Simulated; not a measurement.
Theory: DFT PBE, scalar-relativistic, plane waves, PAW. Several structures of SbMo2 were relaxed, and the powder pattern of one of them was computed from 10° to 70° in 2θ (λ = 1.5406 Å; lines under 1 % are left out).

Cu Kα1 powder pattern (kinematic, no thermal factors).
2θ (°) (relative intensity): 22.97 (2), 27.72 (4), 36.30 (100), 40.35 (78), 49.66 (5), 55.39 (29), 57.26 (9)

**Question.** Which structure gives it?
A. Space group P6/mmm (No. 191), hexagonal, a = 4.467 Å, c = 3.215 Å. Sb is surrounded by 12 Mo at 3.04 Å and 2 Sb at 3.22 Å; Mo is surrounded by 3 Mo at 2.58 Å, 6 Sb at 3.04 Å and 2 Mo at 3.22 Å.
B. Space group I4/mmm (No. 139), tetragonal, a = 3.337 Å, c = 9.289 Å. Sb has 8 Mo at 2.84 Å, 2 Mo at 3.06 Å and 4 Sb at 3.34 Å; around Mo lie 4 Mo at 2.78 Å, 4 Sb at 2.84 Å, 1 Sb at 3.06 Å and 5 Mo at 3.17–3.34 Å.
C. Space group Pnnm (No. 58), orthorhombic, a = 6.124 Å, b = 6.404 Å, c = 3.167 Å. Around Sb lie 2 Mo at 2.64 Å, 4 Mo at 2.82 Å and 2 Sb at 3.17 Å; Mo has 1 Mo at 2.24 Å, 1 Sb at 2.64 Å, 2 Sb at 2.82 Å and 2 Mo at 3.17 Å.

**Answer.** A. Its strongest line, at 2θ = 36.30°, has d = λ/(2 sin θ) = 2.473 Å and is the (1 0 1) reflection of the conventional P6/mmm cell with a = 4.467 Å, c = 3.215 Å. The others have their strongest lines at 39.7° (B); 31.5° (C).

The cells needn't be stable.
